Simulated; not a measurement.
CaNi2Ge2, a known structure type with other elements, at an estimated volume

```
CELL_PARAMETERS angstrom
0.00000 4.16134 0.00000
4.16134 0.00000 0.00000
2.08067 2.08067 -4.80480
ATOMIC_POSITIONS crystal
Ca 0.00000 0.00000 0.00000
Ni 0.75000 0.25000 0.50000
Ni 0.25000 0.75000 0.50000
Ge 0.37900 0.37900 0.24200
Ge 0.62100 0.62100 0.75800
```

Level: PBE, no spin polarisation; 420 eV; 9×9×9 Γ-centred mesh; fermi-dirac occupations (width 0.1 eV); the program, fixed geometry.

**Electronic structure.** It is a metal, with about 3.7 states/eV a cell as the mean within 0.25 eV of the Fermi level, mostly Ni d (53 %) and Ge p (31 %).
**Formation energy.** -0.49 eV an atom against the elements' usual phases (free molecules for gases, crystals otherwise, with no correction for O₂ or N₂), so it is bound against them; other compounds may still compete. Relaxing would lower it.
**Charges.** Bader charges in e: Ca +1.35, Ni -0.29, Ge -0.39. In the mean Ca gives up most and Ge takes most.
**Forces.** The largest is on Ge4 (and as large on other atoms): 2.14 eV/Å, components (0.00, 0.00, -2.14). It makes 180° with the line to a nearest neighbour, Ge5 at 2.33 Å, pointing away from it.

Origin: a known structure type with other elements, at an estimated volume, so it need not be a known compound. Caveats: no spin polarisation, so a magnetic state may lie lower; atoms or cell far from equilibrium.

The run behind this (5 atoms in its input) took 85 s of wall time on one thread (processor not recorded). The program was a development build.
